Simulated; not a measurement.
Computed with DFT PBE, scalar-relativistic, plane waves, PAW. Settings: cutoff 420 eV, Γ-centred meshes spaced at most about 0.3 Å⁻¹ (2π included), Gaussian smearing. No spin polarisation.

These are static total energies at zero pressure.

Two forms of AlGaN₂ were relaxed alike.

A.

```
CELL_PARAMETERS angstrom
3.17326 0.00000 0.00000
-1.58663 2.74812 0.00000
0.00000 0.00000 10.27589
ATOMIC_POSITIONS crystal
Al 0.00000 0.00000 0.24650
Al 0.66667 0.33333 0.00358
Ga 0.66667 0.33333 0.49724
Ga 0.00000 0.00000 0.75402
N 0.66667 0.33333 0.18938
N 0.00000 0.00000 0.43224
N 0.66667 0.33333 0.68978
N 0.00000 0.00000 0.94727
```

B.

```
CELL_PARAMETERS angstrom
3.17394 0.00000 0.00000
0.00000 5.48770 0.00000
0.00000 0.00000 5.14211
ATOMIC_POSITIONS crystal
Al 0.00000 0.83426 0.50061
Al 0.00000 0.16574 0.00061
Ga 0.50000 0.33153 0.50117
Ga 0.50000 0.66848 0.00117
N 0.00000 0.15896 0.37170
N 0.50000 0.67387 0.38651
N 0.00000 0.84104 0.87170
N 0.50000 0.32613 0.88651
```

Question: Which placement of the atoms is lower in energy, and by how much?

Answer: B is lower, by 4 meV/atom. The two share one framework of sites and differ in which element sits where. A has Al and Ga ordered on wurtzite sites, space group P3m1 (No. 156), 11.2 Å³/atom and a gap of 2.58 eV on its mesh; B has Al and Ga ordered on wurtzite sites, space group Pmc2_1 (No. 26), 11.2 Å³/atom and a gap of 2.84 eV. Counting N atoms around Al and Ga (those within 1.25 times the shortest such distance or 1.15 times the sum of covalent radii), A and B both have Al 4, Ga 4. In A, around Al on its first site lie 4 N at 1.91–1.92 Å; around Ga on its first site lie 4 N at 1.95–1.98 Å; N on its first site is surrounded by 4 Al at 1.91–1.92 Å; 5 more sites not described. In B, around Al lie 4 N at 1.90–1.91 Å; around Ga lie 4 N at 1.96–1.98 Å; N on its first site is surrounded by 2 Al at 1.90–1.91 Å and 2 Ga at 1.96 Å; 1 more site not described. Both come from invented guesses.

Kohn–Sham gaps at this level usually fall short of measured ones. Cells relaxed within their symmetry can be saddle points.
